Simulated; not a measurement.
Zn2SeS as one 4-atom ordering (P-4m2) on the zincblende lattice, relaxed with r2SCAN, was run under altered settings. All numbers are computed, without spin polarisation but where a row says otherwise.

```xyz
4
Lattice="3.9091 0.0000 0.0000 0.0000 3.9091 0.0000 0.0000 0.0000 5.5227" Properties=species:S:1:pos:R:3 pbc="T T T"
S     0.0000    0.0000    0.0000
Zn    0.0000    1.9545    4.2133
Se    1.9545    1.9545    2.7613
Zn    1.9545    0.0000    1.3093
```

The base run's other keys:
```yaml
kpoints:
  mp_grid: { grid: [4, 4, 4] }
hamiltonian:
  xc: pbe
scf:
  occupations: { method: fixed }
  n_extra_bands: 5
```

It takes 7 iterations with 1675 plane waves at 420 eV and 18 k points, and leaves a mean stress of +2.35 GPa. The gap over this mesh is 1.611 eV. It ran on 4 threads of Arm Neoverse N1, with other jobs on the host.

Outcomes, with energy and stress as changes against the base:
```
                                    setting    outcome  ΔF (meV/atom)  Δ mean stress (GPa)  gap on the mesh (eV)  iterations  wall time
                           basis.xc_grid: 1  converged            0.0                 0.00                 1.611           7      2.1 s
              scf.occupations: gaussian 0.2  converged            0.0                 0.00                 1.611           7      2.1 s
           scf.mixing.preconditioner: resta  converged            0.0                 0.00                 1.611           7      2.2 s
                      scf.mixing.beta: 0.05  converged            0.0                 0.00                 1.611          10      2.5 s
                     basis.ecutrho_ratio: 8  converged            0.0                 0.00                 1.611           7      2.3 s
hamiltonian.xc: r2scan (cutoff then 500 eV)  converged              –                -2.22                 2.164           8      5.5 s
         kpoints.mp_grid.shift: [0, 0, 0.5]  converged           -0.8                +0.01                 2.176           7      1.8 s
                scf.occupations: cold 0.001  converged            0.0                 0.00                 1.611           7      2.2 s
                     hamiltonian.xc: pbesol  converged              –                -3.43                 1.484           7      2.2 s
     scf.occupations: methfessel_paxton 0.2  converged            0.0                 0.00                 1.611           7      2.2 s
             scf.occupations: gaussian 0.05  converged            0.0                 0.00                 1.611           7      2.2 s
                    basis.ecutrho_ratio: 12  converged            0.0                 0.00                 1.611           7      2.5 s
                       scf.mixing.beta: 1.9    refused              –                    –                     –           –     0.03 s
```
A dash marks a value that wasn't obtained or can't be compared. Stress is positive in compression. The base took 2.8 s.

- hamiltonian.xc: r2scan. The cutoff follows the functional, from 420 to 500 eV. The mean stress moves by -2.22 GPa and the gap on the mesh by +0.553 eV (to 2.164). It's another functional on the same cell, so totals aren't comparable.
- kpoints.mp_grid.shift: [0, 0, 0.5]. The free energy moves by -0.8 meV an atom, the mean stress by +0.01 GPa and the gap on the mesh by +0.565 eV (to 2.176). The gap changes mostly because other points are sampled; a mesh that misses a band edge overestimates it.
- hamiltonian.xc: pbesol. The mean stress moves by -3.43 GPa and the gap on the mesh by -0.127 eV (to 1.484). It's another functional on the same cell, so totals aren't comparable.
- scf.mixing.beta: 1.9. The program doesn't start. Error: invalid value for `scf.mixing.beta`: must be finite and in (0, 1]; got 1.9

Within 1 meV an atom, 0.1 GPa and 0.005 eV of the base stay: basis.xc_grid: 1; scf.occupations: gaussian 0.2; scf.mixing.preconditioner: resta; scf.mixing.beta: 0.05; basis.ecutrho_ratio: 8; scf.occupations: cold 0.001; scf.occupations: methfessel_paxton 0.2; scf.occupations: gaussian 0.05; basis.ecutrho_ratio: 12.

The runs are scalar-relativistic, without spin-orbit coupling.
